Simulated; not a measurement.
Input

```yaml
crystal:
  lattice:
    - [-3.2299762529, 2.8305100595, 1.3420371268]
    - [2.8305100595, -3.2299762529, 1.3420371268]
    - [2.3466955928, 2.3466955928, -2.0736601916]
  atoms:
    - { symbol: Al, position: [0.9895291984, 0.0104708016, 0.0] }
    - { symbol: Al, position: [0.7604708016, 0.2395291984, 0.5] }
hamiltonian:
  xc: rpbe
  pseudopotentials:
    kind: paw
    paw:
      Al: "pseudopotentials/Al.paw"
basis:
  ecutwfc: 420
  fft_grid_basis: typed
kpoints:
  mp_grid: { grid: [18, 18, 12], shift: [0, 0, 0] }
magnetization:
  spin_polarized: false
scf:
  occupations: { method: fermi_dirac, width: 0.1 }
  lower_state_search: "off"
output:
  stress: true
  write_density: true
  write_potential: true
  elf: true
  volumetric_format: npy
```

and its output:

```
Engine: dft, aarch64-unknown-linux-gnu
Pseudopotentials: kind: paw
Pseudopotential: Al, paw, valence charge 3, recommended cutoff 420 eV (normal) 
Functional definition: RPBE
  parameter kappa = 0.804
  parameter beta = 0.06672455060314922
  exchange = rpbe_x(kappa = kappa, mu = beta*pi^2/3)
  correlation = pbe_c(beta = beta)
Crystal: 2 atoms, lattice volume = 33.153 Å³
Basis set: ecut = 420 eV, 651 PW (Γ)
Bands: 7, of which v1, the nominal top of the filled ones, is band 3 counted from 1 (2 counted from 0)
Symmetry: 4 space group operations
Space group: C2/c (ITA 15), of the structure as read, at distance tolerance 3.2e-5 Å
k-points: 1037 of 3888
Non-local potential: Al, projectors of the file, l = 0: 2, l = 1: 2, l = 2: 1
PAW form: soft (Blöchl's): semilocal exchange-correlation on the pseudo side does not see the compensation charge
PAW frozen core: Al, regenerated for the run's functional, and the local potential with it (the file was generated under x = pbe(κ = 0.804, μ = 0.2195149727645171), c = pbe(β = 0.06672455060314922))
PAW one-centre angular grid: Al, 110 points (default); XC on 64 Gauss nodes
Initial density: superposition of atomic densities (neutral atoms: chi_scale 0, normalization atom), corrected by the library's trained network
Initial wavefunctions: pseudopotential atomic-orbital guess
Functional: x = rpbe, c = pbe(β = 0.06672455060314922)
SCF iter   1: F=—  HF=-1080.677110 eV  |F-HF|=—  |Δ(HF+E_count)|=         —  Δρ=1.71e-3  dr2=9.57e-4  ethr=1.77e-3  ⟨swp⟩=5.1  Hψ=57906  notcnv=0
SCF iter   2: F=—  HF=-1080.677061 eV  |F-HF|=—  |Δ(HF+E_count)|=   4.90e-5  Δρ=1.08e-3  dr2=4.00e-4  ethr=1.59e-5  ⟨swp⟩=1.2  Hψ=15907  notcnv=0
SCF iter   3: F=—  HF=-1080.676991 eV  |F-HF|=—  |Δ(HF+E_count)|=   7.01e-5  Δρ=4.96e-5  dr2=8.29e-7  ethr=6.67e-6  ⟨swp⟩=1.9  Hψ=9282  notcnv=0
SCF iter   4: F=—  HF=-1080.676990 eV  |F-HF|=—  |Δ(HF+E_count)|=   9.04e-7  Δρ=1.96e-5  dr2=4.43e-7  ethr=1.38e-8  ⟨swp⟩=2.2  Hψ=10382  notcnv=0
iter 5 did not close the SCF: its close was put off for the readings that it lacked (scf_convergence_deferred on its scf_iter line)
SCF iter   5: F=-1080.676990 eV  HF=-1080.676990 eV  |F-HF|=7.50e-9  |Δ(HF+E_count)|=   1.38e-7  Δρ=4.55e-6  dr2=1.24e-8  ethr=7.38e-9  ⟨swp⟩=2.0  Hψ=9223  notcnv=0
SCF iter   6: F=-1080.676990 eV  HF=-1080.676990 eV  |F-HF|=2.80e-11  |Δ(HF+E_count)|=   3.13e-9  Δρ=1.11e-6  dr2=3.55e-10  ethr=2.07e-10  ⟨swp⟩=4.6  Hψ=30264  notcnv=0
SCF 1 converged in 6 iterations: F = -1080.676990 eV  dr2 = 3.55e-10
SCF converged after 6 iterations
Free energy (F): -1080.676990 eV
Harris-Foulkes:  -1080.676990 eV  (|F-HF|=2.80e-11)
Internal energy: -1080.651320 eV  (E = F + TS)
E sigma→0 (E₀):  -1080.664155 eV
Entropy (-TS):   -0.025670 eV (-12.835 meV/atom)
Fermi energy:    7.923981 eV
--- Per-component energies (eV) ---
  E_band       = 20.892073
  E_kinetic    = 46.229690
  E_local      = 17.570012  (includes V_loc(G=0)·N_el)
  E_nonlocal   = 20.567214
  E_hartree    = 0.751872
  E_xc         = -79.853620
  E_vxc        = -57.903423  (∫ρ·V_xc dr)
  E_paw        = -940.435553  (= ΣΔE_a)
  E_vpaw       = -7.075159  (= ΣTr[D̂ρ^β])
  E_aug_tail   = -0.000003  (compensation charges beyond the density's cutoff)
  E_ewald      = -145.446410
  E_core_change = -0.034523  (= ΣΔE_core)
  E_smearing   = -0.025670  (= −TS)
  E_closure    = 0.000000  (closes the sum)
  Σ components = -1080.676990   (vs F -1080.676990, Δ=0.00e0)
--- Stress (GPa, compression-positive) ---
        6.854318      -0.185891      -0.027943
       -0.185891       6.854318      -0.027943
       -0.027943      -0.027943       6.765992
  P = ⅓ Tr σ = 6.8249 GPa (68.249 kbar)
--- Band table (eV; the first three rows and the last of 1037) ---
  k-point 0: bands = ["-3.1975", "4.2516", "5.2312", "13.9971", "14.0386", "16.2847", "17.3927"]
  k-point 1: bands = ["-3.0684", "4.3701", "5.3565", "11.5503", "16.2603", "16.4052", "17.1074"]
  k-point 2: bands = ["-2.6821", "4.7258", "5.7279", "9.1550", "16.0925", "16.1287", "16.7174"]
  k-point 1036: bands = ["2.8514", "2.8514", "3.8578", "3.8578", "17.3717", "17.3717", "18.2096"]
```

Timing: the RPBE equation of state behind this (2 atoms in its input) took 11 s of wall time on 2 threads of Arm Neoverse V1. The host was shared with other jobs. The program was a development build.
